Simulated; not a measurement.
# Vibrational response of Sc2TeO

All numbers below come from an electronic-structure code, DFT PBE, scalar-relativistic, plane waves, PAW. Settings: 420 eV plane-wave cutoff, Γ-centred 15×15×6 mesh, Fermi-Dirac smearing of 0.15 eV. No spin polarisation. Phonons by linear response, acoustic sum rule imposed.

Equilibrium structure at this level:
```yaml
crystal:
  lattice:
    - [3.46720, 0.00000, 0.00000]
    - [-1.73360, 3.00268, 0.00000]
    - [0.00000, 0.00000, 6.86487]
  atoms:
    - { symbol: Sc, position: [0.00000, 0.00000, 0.79855] }
    - { symbol: Sc, position: [0.00000, 0.00000, 0.20145] }
    - { symbol: Te, position: [0.66667, 0.33333, 0.50000] }
    - { symbol: O, position: [0.33333, 0.66667, 0.00000] }
```

The cell was built by swapping an element in a database structure (itself possibly hypothetical) and relaxing; it need not be the stable form of this composition. In a metal, frequencies and elastic constants depend on the k mesh and the smearing, soft modes and shear constants most. Spin–orbit coupling is left out, which matters for heavy elements. A semilocal functional can close a gap that the real compound has.

Optical modes at Γ; i marks an imaginary frequency:
```tsv
frequency (cm⁻¹)	degeneracy
97	2
147	2
172	2
194	1
211	1
284	1
```

All 9 optical modes at Γ are real: no displacement of atoms at fixed cell lowers the energy to second order. Strains and modes at other wave vectors aren't tested by this run.

Run time: the PBE phonon run behind this needed 19 min of wall time on one thread (processor not recorded). The program was a development build.
